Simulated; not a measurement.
# BaZrO3: valence-band photoemission, part 2 of 4

Wanted: projected DOS of BaZrO3, weighted into photoemission and X-ray emission spectra, at several levels of theory.

DFT, PBE, plane-wave PAW, default files, scalar-relativistic (the session's first sound run).

So far. Step 2 (Self-consistent run, DOS and bands): At this lattice the functional leaves a pressure of 4.0 GPa, which widens the bands against the functional's own equilibrium.

## 3. With spin–orbit coupling

This step: DFT, PBE, plane-wave PAW, default files, with spin-orbit coupling.

Spin–orbit coupling splits and shifts levels of heavy atoms, so the bands are solved again with spinors.

Contents of input.yaml:

```yaml
crystal:
  lattice:
    - [4.19134, 0.0, 0.0]
    - [0.0, 4.19134, 0.0]
    - [0.0, 0.0, 4.19134]
  atoms:
    - { symbol: Ba, position: [0.0, 0.0, 0.0] }
    - { symbol: Zr, position: [0.5, 0.5, 0.5] }
    - { symbol: O, position: [0.5, 0.5, 0.0] }
    - { symbol: O, position: [0.5, 0.0, 0.5] }
    - { symbol: O, position: [0.0, 0.5, 0.5] }
kpoints:
  mp_grid: { grid: [6, 6, 6] }
  band_path:
    path:
      - [[0.0, 0.0, 0.0], [0.0, 0.5, 0.0], [0.5, 0.5, 0.0], [0.0, 0.0, 0.0], [0.5, 0.5, 0.5], [0.0, 0.5, 0.0]]
      - [[0.5, 0.5, 0.5], [0.5, 0.5, 0.0]]
    npoints: 15
scf:
  occupations: { method: fermi_dirac, width: 0.02 }
  n_extra_bands: 28
hamiltonian:
  xc: pbe
  pseudopotentials: { kind: paw_fr }
output:
  forces: true
  stress: true
  dos:
    projected: true
    de: 0.05
    e_range: [-30, 12]
    nscf_kmesh: { grid: [10, 10, 10] }
    method: { smearing: { sigma: 0.08, scheme: gaussian } }
  fatbands: true
magnetization:
  noncollinear: true
  spin_orbit: true
```

Started as:

```
dft run input.yaml --threads 2 --pin off --max-ram 4096MiB --backend cpu --events-out ev --progress --plain --runs-dir out
```

Numbers of over 12 decimals in the logs are rounded to 6 here.

Log:

```text
[...]
non-collinear run that drives no moment, with spin-orbit: no starting moment large enough to seed its density (crystal.atoms[].spin), no starting occupations that ask for one, no magnetisation constraint and no magnetic field, so the semilocal B_xc is pinned to zero
Crystal: 5 atoms, lattice volume = 73.631 Å³
Basis set: ecut = 420 eV, 1419 PW (Γ), exchange–correlation on 60×60×60 points (8 copies of the dense FFT grid, shifted against one another)
Bands: 68, of which v1, the nominal top of the filled ones, is band 40 counted from 1 (39 counted from 0)
Symmetry: 48 space group operations + 48 with time reversal
[...]
k-points: 20 of 216
Projection manifold: j_resolved (fully-relativistic pseudo-atomic orbitals)
[...]
SCF iter   1: F=—  HF=-11850.372277 eV  |F-HF|=—  |Δ(HF+E_count)|=         —  Δρ=4.88e-2  dr2=1.22e0  dr2_m=0.00e0 (ungated)  ethr=3.10e-3  |M|=0.00e0 ∫|m|=0.00e0 μB  |m|>n=0.0e0 m-floor=0.0e0 τ_xc=0.0e0  β_m=0.30  ⟨swp⟩=7.8  Hψ=3826  notcnv=0  defer=220
[...]
spin=Noncollinear: Resta preconditioning applied to the charge; magnetization (m_x, m_y, m_z) channels mix plain (no charge-response kernel on spin).
SCF iter   2: F=—  HF=-11850.274826 eV  |F-HF|=—  |Δ(HF+E_count)|=   9.75e-2  Δρ=3.09e-2  dr2=5.56e-1  dr2_m=0.00e0 (ungated)  ethr=3.05e-3  |M|=0.00e0 ∫|m|=0.00e0 μB  |m|>n=0.0e0 m-floor=0.0e0 τ_xc=0.0e0  β_m=0.56  ⟨swp⟩=1.9  Hψ=852  notcnv=0  defer=412
[...]
SCF iter   8: F=-11850.289620 eV  HF=-11850.289620 eV  |F-HF|=4.35e-9  |Δ(HF+E_count)|=   2.47e-7  Δρ=2.97e-6  dr2=5.27e-9  dr2_m=0.00e0 (ungated)  ethr=2.50e-10  |M|=0.00e0 ∫|m|=0.00e0 μB  |m|>n=0.0e0 m-floor=0.0e0 τ_xc=0.0e0  ⟨swp⟩=12.9  Hψ=4472  notcnv=0
SCF 1 converged in 8 iterations: F = -11850.289620 eV  dr2 = 5.27e-9
[...]
NSCF: frozen V_eff on 92 k-points
[...]
SCF converged after 8 iterations
Magnetization: |M| = 0.0000 μB,  M = (+0.0000, +0.0000, +0.0000) μB
Absolute magnetization: 0.0000 μB (∫|m|)
  site 0: m = (+0.0000, +0.0000, +0.0000) μB, |m| = 0.0000 μB  (R = 1.22 Å)
  site 1: m = (+0.0000, +0.0000, +0.0000) μB, |m| = 0.0000 μB  (R = 0.86 Å)
  site 2: m = (+0.0000, +0.0000, +0.0000) μB, |m| = 0.0000 μB  (R = 0.86 Å)
  site 3: m = (+0.0000, +0.0000, +0.0000) μB, |m| = 0.0000 μB  (R = 0.86 Å)
  site 4: m = (+0.0000, +0.0000, +0.0000) μB, |m| = 0.0000 μB  (R = 0.86 Å)
Free energy (F): -11850.289620 eV
[...]
Internal energy: -11850.289620 eV  (E = F + TS)
E sigma→0 (E₀):  -11850.289620 eV
Fermi energy:    11.450037 eV
[...]
--- Stress (GPa, compression-positive) ---
        4.044576       0.000000       0.000000
        0.000000       4.044576       0.000000
        0.000000       0.000000       4.044576
  P = ⅓ Tr σ = 4.0446 GPa (40.446 kbar)
--- Band table (eV; the first three rows and the last of 20) ---
  k-point 0: bands = [... 36 lower, 9.6749, 9.6749, 9.6749, 9.6749, 13.0443, 13.0443, 13.0443, 13.0443, ... 24 higher]
  k-point 1: bands = [... 36 lower, 9.5065, 9.5065, 9.5906, 9.5906, 13.1498, 13.1498, 13.6399, 13.6399, ... 24 higher]
  k-point 2: bands = [... 36 lower, 9.3936, 9.3936, 9.4863, 9.4863, 13.3333, 13.3333, 14.8354, 14.8354, ... 24 higher]
  k-point 19: bands = [... 36 lower, 9.8347, 9.8347, 9.8347, 9.8347, 15.8859, 15.8859, 15.8859, 15.8859, ... 24 higher]
```

It took 1.7 min on 2 threads of Arm Neoverse V2, shared host; peak memory 0.77 GiB; 3.4 min of CPU time.

Numbers from this step:

- free energy: -11850.2896 eV
- Fermi energy: 11.45 eV
- pressure: 4.045 GPa
- gap on the k-mesh: 3.210 eV
- gap on the path: 3.210 eV
- least direct gap on the path: 3.369 eV

Electronic bands along the path, in eV, zero at the valence-band maximum; v1 is the highest filled band, c1 the lowest empty one:

```tsv
point	v4	v3	v2	v1	c1	c2	c3	c4
Γ	-0.16	-0.16	-0.16	-0.16	3.21	3.21	3.21	3.21
0.47 of the way	-0.38	-0.38	-0.29	-0.29	3.38	3.38	4.27	4.27
X	-0.48	-0.48	-0.38	-0.38	3.60	3.60	5.68	5.68
0.53 of the way	-0.67	-0.67	-0.39	-0.39	4.76	4.76	5.70	5.70
M	-0.77	-0.77	-0.05	-0.05	5.68	5.68	5.73	5.73
0.53 of the way	-0.54	-0.54	-0.52	-0.52	4.35	4.35	4.45	4.45
Γ	-0.16	-0.16	-0.16	-0.16	3.21	3.21	3.21	3.21
0.47 of the way	-0.68	-0.68	-0.58	-0.58	4.82	4.82	4.87	4.87
R	0.00	0.00	0.00	0.00	6.05	6.05	6.05	6.05
0.53 of the way	-0.58	-0.58	-0.50	-0.50	5.14	5.14	5.89	5.89
X	-0.48	-0.48	-0.38	-0.38	3.60	3.60	5.68	5.68
jump to R	0.00	0.00	0.00	0.00	6.05	6.05	6.05	6.05
0.47 of the way	-0.43	-0.43	-0.03	-0.03	6.05	6.05	6.07	6.07
M	-0.77	-0.77	-0.05	-0.05	5.68	5.68	5.73	5.73
```

Of the projections kept (Ba s, Ba p, Zr s, Zr d, O s, O p, not projected), the largest for each band there; the rest of the weight can lie on other orbitals:

```tsv
point	v4	v3	v2	v1	c1	c2	c3	c4
Γ	O p 0.96	O p 0.96	O p 0.96	O p 0.96	Zr d 0.92	Zr d 0.92	Zr d 0.92	Zr d 0.92
X	O p 0.96	O p 0.96	O p 0.96	O p 0.96	Zr d 0.98	Zr d 0.98	Zr d 0.76	Zr d 0.76
M	O p 0.94	O p 0.94	O p 0.98	O p 0.98	Zr d 0.74	Zr d 0.74	Zr d 0.73	Zr d 0.73
Γ	O p 0.96	O p 0.96	O p 0.96	O p 0.96	Zr d 0.92	Zr d 0.92	Zr d 0.92	Zr d 0.92
R	O p 0.99	O p 0.99	O p 0.99	O p 0.99	not projected 1.00	not projected 1.00	not projected 1.00	not projected 1.00
X	O p 0.96	O p 0.96	O p 0.96	O p 0.96	Zr d 0.98	Zr d 0.98	Zr d 0.76	Zr d 0.76
```

Side by side:

```tsv
quantity	this run	base run	difference
gap on the path (eV)	3.2097	3.2404	-0.0307
least direct gap on the path (eV)	3.3695	3.4363	-0.0668
gap on the k-mesh (eV)	3.2097	3.2404	-0.0307
```

One result that differs is the least direct gap on the path, 3.37 eV against 3.44 eV.

At this level the gap is 3.21 eV on the path.

## 4. With r²SCAN

This step: DFT, r2SCAN, plane-wave PAW, default files, scalar-relativistic.

The run is repeated with r²SCAN on the same cell, to see how much the levels hang on the functional.

Changes to input.yaml since step 3:

```diff
@@ -20,6 +20,6 @@
   occupations: { method: fermi_dirac, width: 0.02 }
-  n_extra_bands: 28
+  n_extra_bands: 14
 hamiltonian:
-  xc: pbe
-  pseudopotentials: { kind: paw_fr }
+  xc: r2scan
+  pseudopotentials: { kind: paw }
 output:
@@ -32,6 +32,2 @@
     nscf_kmesh: { grid: [10, 10, 10] }
-    method: { smearing: { sigma: 0.08, scheme: gaussian } }
   fatbands: true
-magnetization:
-  noncollinear: true
-  spin_orbit: true
```

Log:

```text
[...]
Crystal: 5 atoms, lattice volume = 73.631 Å³
Basis set: ecut = 500 eV, 1863 PW (Γ), exchange–correlation on 128×128×128 points (64 copies of the dense FFT grid, shifted against one another)
Bands: 34, of which v1, the nominal top of the filled ones, is band 20 counted from 1 (19 counted from 0)
Symmetry: 48 space group operations
[...]
k-points: 20 of 216
[...]
SCF iter   1: F=—  HF=-11875.309013 eV  |F-HF|=—  |Δ(HF+E_count)|=         —  Δρ=1.20e-2  dr2=1.39e-1  dr2_τ=2.35e-1  ethr=1.77e-3  ⟨swp⟩=6.7  Hψ=3674  notcnv=0  defer=40
[...]
SCF iter   6: F=-11875.420074 eV  HF=-11875.420073 eV  |F-HF|=2.21e-8  |Δ(HF+E_count)|=   5.77e-7  Δρ=1.00e-5  dr2=4.49e-8  dr2_τ=1.97e-8  ethr=2.50e-10  ⟨swp⟩=10.5  Hψ=4419  notcnv=0
SCF 1 converged in 6 iterations: F = -11875.420074 eV  dr2 = 4.49e-8
[...]
SCF converged after 6 iterations
Free energy (F): -11875.420074 eV
[...]
Internal energy: -11875.420074 eV  (E = F + TS)
E sigma→0 (E₀):  -11875.420074 eV
Fermi energy:    11.409866 eV
[...]
--- Stress (GPa, compression-positive) ---
        1.633656       0.000000       0.000000
       -0.000000       1.633656       0.000000
        0.000000       0.000000       1.633656
  P = ⅓ Tr σ = 1.6337 GPa (16.337 kbar)
--- Band table (eV; the first three rows and the last of 20) ---
  k-point 0: bands = [... 16 lower, 8.4955, 9.3062, 9.3062, 9.3062, 13.2799, 13.2799, 13.2799, 14.7767, ... 10 higher]
  k-point 1: bands = [... 16 lower, 8.3224, 8.6736, 9.2197, 9.2197, 13.3615, 13.8687, 13.8687, 15.1931, ... 10 higher]
  k-point 2: bands = [... 16 lower, 8.0087, 8.0150, 9.1074, 9.1074, 13.5433, 15.0736, 15.0736, 16.0711, ... 10 higher]
  k-point 19: bands = [... 16 lower, 7.0104, 9.5220, 9.5220, 9.5220, 16.2234, 16.2234, 16.2234, 17.0728, ... 10 higher]
```

The job ended after 14 s (2 threads; peak memory 0.51 GiB).

This step gave:

| Property | Result |
| --- | --- |
| free energy | -11875.4201 eV |
| Fermi energy | 11.41 eV |
| pressure | 1.634 GPa |
| gap on the k-mesh | 3.758 eV |
| share of occupied states in no projected shell | 0.0093 of the occupied states in the window |
| gap on the path | 3.758 eV |
| least direct gap on the path | 3.974 eV |

The electronic bands at the labelled points (eV, zero at the valence-band maximum; v1 is the highest filled band, c1 the lowest empty one):

```tsv
point	v4	v3	v2	v1	c1	c2	c3	c4
Γ	-1.03	-0.22	-0.22	-0.22	3.76	3.76	3.76	5.25
0.47 of the way	-1.33	-1.17	-0.35	-0.35	3.91	4.81	4.81	6.01
X	-1.72	-1.65	-0.45	-0.45	4.12	6.24	6.24	7.04
0.53 of the way	-1.25	-1.09	-0.69	-0.38	5.28	6.23	6.48	7.80
M	-0.92	-0.92	-0.80	-0.05	6.23	6.23	7.05	7.21
0.53 of the way	-1.35	-0.99	-0.54	-0.54	4.88	4.95	5.24	6.81
Γ	-1.03	-0.22	-0.22	-0.22	3.76	3.76	3.76	5.25
0.47 of the way	-1.88	-0.71	-0.71	-0.59	5.38	5.38	5.63	7.41
R	-2.51	0.00	0.00	0.00	6.70	6.70	6.70	7.55
0.53 of the way	-1.85	-0.87	-0.58	-0.50	5.67	6.45	6.53	8.02
X	-1.72	-1.65	-0.45	-0.45	4.12	6.24	6.24	7.04
jump to R	-2.51	0.00	0.00	0.00	6.70	6.70	6.70	7.55
0.47 of the way	-2.44	-0.43	-0.43	-0.02	6.62	6.62	6.96	7.37
M	-0.92	-0.92	-0.80	-0.05	6.23	6.23	7.05	7.21
```

Of the projections kept (Ba s, Ba p, Zr s, Zr d, O s, O p, not projected), the largest for each band there; the rest of the weight can lie on other orbitals:

```tsv
point	v4	v3	v2	v1	c1	c2	c3	c4
Γ	O p 0.97	O p 0.97	O p 0.97	O p 0.97	Zr d 0.93	Zr d 0.93	Zr d 0.93	not projected 0.89
X	O p 0.76	O p 0.92	O p 0.96	O p 0.96	Zr d 0.98	Zr d 0.78	Zr d 0.78	not projected 0.93
M	O p 0.94	O p 0.94	O p 0.94	O p 0.98	Zr d 0.75	Zr d 0.75	not projected 0.43	not projected 0.40
Γ	O p 0.97	O p 0.97	O p 0.97	O p 0.97	Zr d 0.93	Zr d 0.93	Zr d 0.93	not projected 0.89
R	O p 0.65	O p 0.99	O p 0.99	O p 0.99	not projected 1.00	not projected 1.00	not projected 1.00	Zr d 0.66
X	O p 0.76	O p 0.92	O p 0.96	O p 0.96	Zr d 0.98	Zr d 0.78	Zr d 0.78	not projected 0.93
```

The DOS has structure finer than the step of the table below, so its rows give means over 1 eV, whole bins alone (the curve runs from -27.8 to 10.8 eV). Peaks (eV: height): total -26.2: 18.9, -26.0: 15.4, -25.7: 16.3, -10.6: 16.8; O 2p -3.6: 3.31, -3.0: 3.13, -2.2: 6.30, -0.6: 8.47; Ba 5p -10.6: 16.0; Zr 4d -3.7: 1.15, -2.3: 1.43, 6.2: 3.39, 8.2: 1.40; Ba 6p/5d* 8.3: 3.07, 8.7: 3.84, 9.3: 5.89, 10.5: 2.55.

* holds the states left over by the projection beside any projected weight of its own. The DOS by E, zero at the valence-band maximum; means over each step; 7 of 11 lines; values in states/eV/cell:

```tsv
E (eV)	total	O 2p	Ba 5p	Zr 4d	Ba 6p/5d*	Zr 5s	O 2s
-27	0	0	0	0	0	0	0
-26	8.00	0.158	0.00170	0.0343	0	0.0437	0.195
-25	0	0	0	0	0	0	0
-24	0	0	0	0	0	0	0
-23	0	0	0	0	0	0	0
-22	0	0	0	0	0	0	0
-21	0	0	0	0	0	0	0
-20	0	0	0	0	0	0	0
-19	0	0	0	0	0	0	0
-18	0.00366	0	9.0e-5	2.7e-4	0	6.2e-4	0.00264
-17	3.61	0.00496	0.0309	0.349	0	0.224	2.86
-16	2.39	0.00272	0.0282	0.0670	0	0.0158	2.07
-15	0	0	0	0	0	0	0
-14	0	0	0	0	0	0	0
-13	0	0	0	0	0	0	0
-12	0	0	0	0	0	0	0
-11	4.74	0.143	4.45	0.0639	0.00185	0.00557	0.0709
-10	1.26	0.0140	1.20	0.00643	5.2e-4	0.00332	0.0255
-9	0	0	0	0	0	0	0
-8	0	0	0	0	0	0	0
-7	0	0	0	0	0	0	0
-6	0	0	0	0	0	0	0
-5	0	0	0	0	0	0	0
-4	1.20	0.832	0	0.302	0.00501	0.0514	0.00358
-3	3.45	2.52	0	0.623	0.0785	0.0981	0.0257
-2	5.83	4.70	0	0.737	0.260	0.0268	0.0229
-1	5.80	5.37	0	0.112	0.196	0.0142	0.0246
0	1.71	1.65	0	0.0101	0.0402	1.4e-4	0.00149
1	0	0	0	0	0	0	0
2	0	0	0	0	0	0	0
3	0	0	0	0	0	0	0
4	0.498	0.0212	0	0.444	0.0319	8.4e-5	1.0e-4
5	1.50	0.167	0	1.17	0.160	0.00264	0.00191
6	3.49	0.537	0	2.09	0.761	0.0171	0.0118
7	2.35	0.219	0	0.585	1.32	0.0667	0.0394
8	4.21	0.275	0	0.821	2.34	0.246	0.207
9	4.77	0.193	0	0.686	3.59	0.0820	0.133
10	2.79	0.204	0	0.563	1.68	0.0230	0.104
```

This run's widths, added to any smearing of the DOS itself: Gaussian 0.15 eV, Lorentzian 0.1 eV plus 0.05 an eV of depth. Table of intensity by binding energy, zero at the valence-band maximum; values in % of the maximum within 13 eV:

```tsv
binding energy (eV)	21.2 eV	150 eV	1486.7 eV	2984.3 eV	9251.7 eV
-1	1.22	1.24	0.287	0.206	0.171
0	17.2	17.4	1.01	0.447	0.261
1	73.9	73.8	4.44	1.81	0.941
2	84.8	73.4	8.35	3.38	1.33
3	51.2	40.3	6.98	3.15	1.68
4	10.9	8.10	1.95	1.03	0.655
5	1.45	1.37	0.756	0.601	0.529
6	0.641	0.803	0.860	0.756	0.702
7	0.372	0.683	1.21	1.11	1.06
8	0.245	0.761	2.04	1.94	1.89
9	0.174	1.20	4.80	4.69	4.62
10	-	4.72	27.4	27.3	27.2
11	-	9.15	53.4	53.2	53.2
12	-	1.99	6.93	6.68	6.52
13	-	1.92	3.29	2.88	2.63
14	-	3.11	3.13	2.39	1.92
15	-	7.76	5.66	3.76	2.55
16	-	40.5	25.5	15.7	9.32
17	-	52.2	33.2	20.2	12.1
18	-	12.5	8.68	5.53	3.60
19	-	4.03	3.58	2.50	1.84
20	-	2.15	2.72	2.07	1.68
21	-	1.54	2.87	2.32	2.01
22	-	1.43	3.78	3.16	2.85
23	-	1.76	6.08	5.19	4.79
24	-	3.06	12.5	10.8	10.2
25	-	8.64	37.7	33.0	32.4
26	-	22.0	102	87.2	76.7
27	-	8.02	37.4	31.4	26.1
```

Spectra as before, but with a recipe of its own (widths, and in some runs the light), which changes peak heights and what is resolved: Gaussian 0.15 eV, Lorentzian 0.1 eV plus 0.05 times the binding energy, linear light, analyser at 0°, Fermi edge at 77 K; some photon energies differ too.

The two runs compared:

```tsv
quantity	this run	base run	difference
gap on the path (eV)	3.7579	3.2404	0.517
least direct gap on the path (eV)	3.9737	3.4363	0.537
gap on the k-mesh (eV)	3.7579	3.2404	0.517
```

The two runs differ clearly in the gap on the k-mesh: 3.76 eV against 3.24 eV.

At this level the gap is 3.76 eV on the path.

(Part 2 of 4 ends here.)

[Logs are printed without paths, hosts, clocks, repeated set-up lines and the standing remarks that a program may print on its own settings, such as how far it seeks lower states.]

[Hosts, paths, dates, database ids (printed as entryN), source tags and the programs' standing remarks are cut or masked in the printed files.]

[Maps of the electrostatic potential energy from the program leave out the sawtooth potential of an applied field or a dipole correction, so their vacuum need not be flat; work functions include it.]

[Peak lists hold at most the 14 tallest peaks of each spectrum; further lines can be left out.]
